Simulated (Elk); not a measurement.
## A metal with nuclear charge 30.93 (Zn–Ga)

In a virtual crystal each site holds one averaged atom with a fractional nuclear charge, a model of a random alloy or of doping without local disorder.

Elk 11.2.3 (with local patches), all-electron APW+lo, PBEsol, scalar-relativistic bands, R·Kmax = 7.5, lmax = 8, energies extrapolated to zero smearing, Fermi–Dirac smearing of 0.054 eV, spheres of 2.60 bohr, meshes bcc 16×16×16, fcc 16×16×16, hcp 15×15×8; all structures at 18.73 Å³/atom, hcp at c/a = 1.62. For eight real non-magnetic metals such differences agreed with a second LAPW code within 2 meV/atom on the same meshes, but the meshes themselves leave up to 10 meV/atom. N(EF) comes from the interpolated density of states. The volume was set, not relaxed.

Which structure is lowest at this volume?

fcc, 8 meV/atom below hcp, too close to call on these meshes:

```
structure  E − E(bcc, no spin) (meV/atom)  N(EF), interpolated DOS (states/eV/atom)
      bcc                             0.0                                      0.40
      fcc                           -21.6                                      0.35
      hcp                           -13.4                                      0.37
```

Cost: 3 timed runs behind this took 11 to 25 s of wall time each, on one thread of Intel Xeon Platinum 8559C (Emerald Rapids). Launch command: `OMP_NUM_THREADS=1 elk`. The hosts were shared, so the times are rough.
